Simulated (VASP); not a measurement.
# InP in VASP: how settings move the r2SCAN single point

The r2SCAN single point of InP in the zincblende structure, under -1.0 % equal strain in all directions is repeated with altered inputs. Which of them can be trusted?

The runs shown are made with VASP 6.6.1. PAW datasets, plane waves. Computed at 0 K without zero-point motion; spin polarisation is off.

**1. Starting point**

The cell comes from an earlier relaxation with r2SCAN in another program.

It is cubic, F-43m (No. 216); conventional cell a = 5.848 Å, 25.01 Å³ an atom. Near In stand 4 P at 2.53 Å; near P stand 4 In at 2.53 Å.

As a file:

```cif
data_structure
_symmetry_space_group_name_H-M 'P 1'
_symmetry_Int_Tables_number 1
_cell_length_a 4.1355
_cell_length_b 4.1355
_cell_length_c 4.1355
_cell_angle_alpha 60.000
_cell_angle_beta 60.000
_cell_angle_gamma 60.000
_cell_volume 50.01
loop_
_atom_site_label
_atom_site_type_symbol
_atom_site_fract_x
_atom_site_fract_y
_atom_site_fract_z
_atom_site_occupancy
In1 In 0.00000 0.00000 0.00000 1
P1 P 0.25000 0.25000 0.25000 1
```

**2. Reference**

Input file INCAR:

```
ENCUT = 520.000000
SIGMA = 0.010000
EDIFF = 1.00e-07
ALGO = Normal
METAGGA = R2SCAN
PREC = Accurate
IBRION = -1
ISIF = 2
ISMEAR = 0
NBANDS = 16
NELM = 120
NSW = 0
LASPH = .TRUE.
LCHARG = .TRUE.
LELF = .TRUE.
LWAVE = .FALSE.
LREAL = .FALSE.
```

Input file KPOINTS:

```
KPOINTS created by Atomic Simulation Environment
0
Gamma
8 8 8
0 0 0
```

Input file POSCAR:

```
In P
 1.0000000000000000
     0.0000000000000000    2.9242497584999998    2.9242497584999998
     2.9242497584999998    0.0000000000000000    2.9242497584999998
     2.9242497584999998    2.9242497584999998    0.0000000000000000
 In  P
   1   1
Cartesian
  0.0000000000000000  0.0000000000000000  0.0000000000000000
  1.4621248792499999  1.4621248792499999  1.4621248792499999
```

A file KPOINTS_OPT adds named points for the levels; it doesn't enter the self-consistent loop.

Potentials: the recommended PBE PAW datasets, 18 valence electrons.

Run with:

```console
> mpirun -np 1 vasp_std
```

**3. Variant 1**

Input file INCAR:

```
ENCUT = 520.000000
SIGMA = 0.010000
EDIFF = 1.00e-07
ALGO = Normal
PREC = Accurate
IBRION = -1
ISIF = 2
ISMEAR = 0
NBANDS = 16
NSW = 0
LASPH = .TRUE.
LCHARG = .FALSE.
LWAVE = .FALSE.
LREAL = .FALSE.
ISYM = 1
METAGGA = MBJ
NELM = 52
```

KPOINTS is that of step 2.

POSCAR is that of step 2.

**4. Variant 2**

Changes to INCAR since step 2:

```diff
@@ -10,8 +10,8 @@
 NBANDS = 16
-NELM = 120
 NSW = 0
 LASPH = .TRUE.
-LCHARG = .TRUE.
-LELF = .TRUE.
+LCHARG = .FALSE.
 LWAVE = .FALSE.
 LREAL = .FALSE.
+NELMDL = -8
+NELM = 75
```

KPOINTS is that of step 2.

POSCAR is that of step 2.

**Question.** What will these runs give? Wanted: for each run, changed; ending; energy change; pressure; electronic steps; usable.

**Answer**, as computed:

| run | changed | ending | energy change (meV/atom) | pressure (GPa) | gap on the mesh (eV; negative: overlap) | electronic steps | time | usable |
| --- | --- | --- | --- | --- | --- | --- | --- | --- |
| ref. | – | converged | 0 | 2.1 | 1.21 | 14 | 74 s | yes |
| 1 | ISYM = 1, METAGGA = MBJ, NELM = 52 | not converged | – | – | – | 52 | 2.3 min | no |
| 2 | NELMDL = -8, NELM = 75 | converged | 0.0 | 2.1 | 1.21 | 17 | 74 s | yes |

**Reading.** Of 2 altered inputs, 1 gave no result, 1 gave usable results.

Run times: 3 timed runs behind this (inputs of 2 atoms; 1 unconverged or failed) lasted 74 s to 2.3 min of wall time each, on one MPI rank of Intel Xeon Platinum 8488C. Of these: r2SCAN single point, 74 s. The hosts were shared with other jobs.
